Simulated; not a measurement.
# V, simple cubic: geometry optimisation

These are results of DFT, LDA (PW92), plane waves (420 eV) with PAW, scalar-relativistic, not measurements. (PAW data from PBE, frozen cores regenerated.)

k-point mesh 13×13×13, Fermi-Dirac smearing 0.1 eV, no spin polarisation. Cell and atoms relax.

Starting structure:

```cif
data_structure
_symmetry_space_group_name_H-M 'P 1'
_symmetry_Int_Tables_number 1
_cell_length_a 2.4625
_cell_length_b 2.4625
_cell_length_c 2.4625
_cell_angle_alpha 90.000
_cell_angle_beta 90.000
_cell_angle_gamma 90.000
_cell_volume 14.93
loop_
_atom_site_label
_atom_site_type_symbol
_atom_site_fract_x
_atom_site_fract_y
_atom_site_fract_z
_atom_site_occupancy
V1 V 0.00000 0.00000 0.00000 1
```

Task: What cell does the relaxation end in?

Result: Pm-3m with a = 2.381 Å; 13.49 Å³ per atom against 14.93 at the start (-9.6 %).

Task: How much energy does the relaxation gain?

Result: 66.0 meV per atom.

Path of the relaxation (the plane waves are chosen anew near the end, which can shift the energy a little):

```json
{"step": "0", "E − E(final) (meV/atom)": "65.98", "V (Å³/atom)": "14.933", "P (GPa)": "-13.52", "max force (eV/Å)": "0.000"}
{"step": "1", "E − E(final) (meV/atom)": "3.07", "V (Å³/atom)": "13.796", "P (GPa)": "-3.41", "max force (eV/Å)": "0.000"}
{"step": "2", "E − E(final) (meV/atom)": "-0.21", "V (Å³/atom)": "13.451", "P (GPa)": "0.58", "max force (eV/Å)": "0.000"}
{"step": "3", "E − E(final) (meV/atom)": "-0.27", "V (Å³/atom)": "13.500", "P (GPa)": "-0.02", "max force (eV/Å)": "0.000"}
{"step": "4", "E − E(final) (meV/atom)": "0.00", "V (Å³/atom)": "13.500", "P (GPa)": "-0.06", "max force (eV/Å)": "0.000"}
{"step": "5", "E − E(final) (meV/atom)": "0.00", "V (Å³/atom)": "13.495", "P (GPa)": "0.00", "max force (eV/Å)": "0.000"}
{"step": "6", "E − E(final) (meV/atom)": "0.00", "V (Å³/atom)": "13.495", "P (GPa)": "0.00", "max force (eV/Å)": "0.000"}
```

Run time: the run behind this needed 2.5 s (wall time) on 2 threads (processor not recorded). The program was a development build.
